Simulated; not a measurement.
Below is a relaxed structure of Li4HgS3. The cell was found from a structure generator's guess, not taken from experiment.

Theory: DFT PBE, scalar-relativistic, plane waves, PAW. Cutoff 420 eV, Γ-centred mesh, Gaussian smearing, no spin polarisation.

```yaml
crystal:
  lattice:
    - [4.00510, 0.00000, 0.00000]
    - [-2.00255, 3.46852, 0.00000]
    - [0.00000, 0.00000, 10.25311]
  atoms:
    - { symbol: Li, position: [0.00000, 0.00000, 0.99635] }
    - { symbol: Li, position: [0.66667, 0.33333, 0.45294] }
    - { symbol: Li, position: [0.00000, 0.00000, 0.67431] }
    - { symbol: Li, position: [0.66667, 0.33333, 0.85516] }
    - { symbol: Hg, position: [0.33333, 0.66667, 0.24372] }
    - { symbol: S, position: [0.66667, 0.33333, 0.10987] }
    - { symbol: S, position: [0.33333, 0.66667, 0.48556] }
    - { symbol: S, position: [0.33333, 0.66667, 0.81009] }
```

Formation energies are uncorrected and refer to the elements' standard structures at the same level. The references include crystalline Hg.

Question: Find its symmetry and describe it.

Answer: P3m1 (No. 156). Conventional cell: a = 4.005 Å, c = 10.253 Å. Li on its first site has 3 S at 2.59 Å, 3 Li at 2.73 Å, 3 S at 3.00 Å and 1 Li at 3.30 Å; around Li on its second site lie 3 S at 2.34 Å, 3 Hg at 3.15 Å and 3 Li at 3.24 Å; around Hg lie 1 S at 2.48 Å and 3 S at 2.69 Å; S on its first site has 4 Li at 2.59–2.61 Å and 3 Hg at 2.69 Å; 4 more sites not described.

Question: What is its formation energy per atom?

Answer: −0.939 eV/atom. Whether it is stable depends on the other phases of the system, which aren't compared here.

Question: Is it a metal?

Answer: No, the gap on the 12×12×4 mesh is 1.18 eV.

Question: From what recipe could a structure generator have reached it?

Answer: One such recipe: close-packed metal layers stacked ABCAC, next cell at A, with sites between them filled layer by layer (P3m1, No. 156). Other recipes can lead to the same cell.

The last run used a 12×12×4 mesh (in the run's order of axes) for its 8-atom cell and Gaussian smearing of 0.02 eV. These runs have no spin–orbit coupling, which can matter for Hg. Kohn–Sham gaps at this level usually fall short of measured ones. The missing spin–orbit coupling can work the other way here. The reference form of S is held partly by dispersion forces, which this level lacks. Symmetry constrained the relaxation, so the result can be a saddle point.

Wall-clock times with 8 atoms in the input, where recorded: PBE single point, 11 s; PBE cell relaxation (2 runs), 5.6 to 7.8 min each. They ran on one thread of Intel Xeon at 2.5 GHz (Skylake/Cascade Lake). Launch command: `dft run input.yaml --threads 1 --pin off --max-ram 2560MiB --backend cpu --events-out ev --progress --plain --runs-dir out`. Each time covers all that its run computed. The hosts were shared with other jobs. The program was a development build.
